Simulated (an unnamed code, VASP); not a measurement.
**One calculation of BAs, two programs**

```xyz
2
Lattice="2.9344 0.0000 0.0000 0.0000 2.9344 0.0000 0.0000 0.0000 2.9344" Properties=species:S:1:pos:R:3 pbc="T T T"
B     1.4798    1.5005    1.4543
As    0.0279    0.0108    0.0590
```

Change from the starting cell: atoms moved at random, drawn with an rms of 0.05 Å.

Alike in both runs: task single point; functional PBE; k mesh 9 × 9 × 9; occupations fermi-dirac, width 0.05 eV; no spin polarisation.

|  | VASP | unnamed code |
| --- | --- | --- |
| version | VASP 6.6.1 | unnamed code |
| potentials or method | VASP PAW PBE potentials, release 64 (B, As) | unnamed-code PAW |
| plane-wave cutoff (eV) | 520 | 420 |
| valence electrons in the cell | 8 | 18 |

The unnamed code gave:

```
gap on the k mesh at the Fermi level (eV)       : none
pressure (GPa)                                  : 0.5
largest component of the traceless stress (GPa) : 0.36
rms of the force components (eV/Å)              : 0.033
```

Q: Estimate VASP's values.

A: gap on the k mesh at the Fermi level (eV): none; pressure (GPa): 0.7; largest component of the traceless stress (GPa): 0.36; rms of the force components (eV/Å): 0.032.

Atom by atom the forces differ by 0.002 eV/Å (rms over components). A gap of «none» marks a metal or a gap that the smearing closes. The two sets of potentials don't hold the same shells in valence.

Time and hardware:

|  | VASP | unnamed code |
| --- | --- | --- |
| wall time | not given | 10 s |
| run on | 1 core | 1 thread |
| processor | Intel Xeon Platinum 8488C (Sapphire Rapids) | Intel Xeon at 2.3 GHz |
| launch command | `mpirun -np 1 vasp_std > vasp.out` | `dft run input.yaml --threads 1 --pin off --max-ram 3584MiB --backend cpu --events-out ev --progress --plain --runs-dir out` |

Each time is that of a single run on a host shared with other jobs, which can slow it. A run may also have computed things that aren't shown. The unnamed code was a development build.
